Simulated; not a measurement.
## Notes on CaAl$_{2}$Ge$_{2}$

```
Ca Al Ge
1.0
     2.15375    3.66835   -0.01420
    -2.14349    3.66243   -0.04545
     0.05406   -0.05958    7.33793
Ca Al Ge
1 2 2
Direct
  0.99545 0.97063 0.00325
  0.30489 0.37102 0.63916
  0.67735 0.64995 0.35793
  0.30850 0.30383 0.26967
  0.68149 0.66277 0.74714
```

Single point with PBEsol, no spin polarisation. Cutoff 420 eV, PAW datasets, 5×5×3 (shifted by 0.5, 0, 0.5 steps) k mesh, gaussian filling (width 0.0106 eV).

(1) What does the stress say?

(2) Is there a gap?

(3) Where is the largest force?

(4) Is it stable against the elements?

(5) How is the charge shared?

Origin: a known structure type with other elements, at an estimated volume, so it need not be a known compound. Caveats: the k mesh is coarse if the cell is a metal.

## Answers

(1) The pressure is -3.8 GPa (compression positive), so with the atoms held at these fractions the cell would first shrink; the forces are large, so a full relaxation may end otherwise. The principal stresses -5.9, -3.3, -2.3 GPa differ, so its shape would change too.

(2) It is a semimetal on this mesh, with about 0.077 states/eV a cell as the mean within 0.25 eV of the Fermi level, mostly Ge p (59 %) and Al p (16 %).

(3) The largest is on Al3: 1.28 eV/Å, components (-0.56, -0.90, 0.71). It makes 146° with the line to a nearest neighbour, Ge4 at 2.43 Å, pointing away from it.

(4) -0.33 eV an atom against the elements' usual phases (free molecules for gases, crystals otherwise, with no correction for O₂ or N₂), so it is bound against them; other compounds may still compete. Relaxing would lower it.

(5) Bader charges in e: Ca +1.34, Al +1.45, Ge -2.18 to -2.06. In the mean Al gives up most and Ge takes most.

Time and hardware: the run behind this (5 atoms in its input) needed 73 s of wall time on one thread (processor not recorded). The program was a development build.
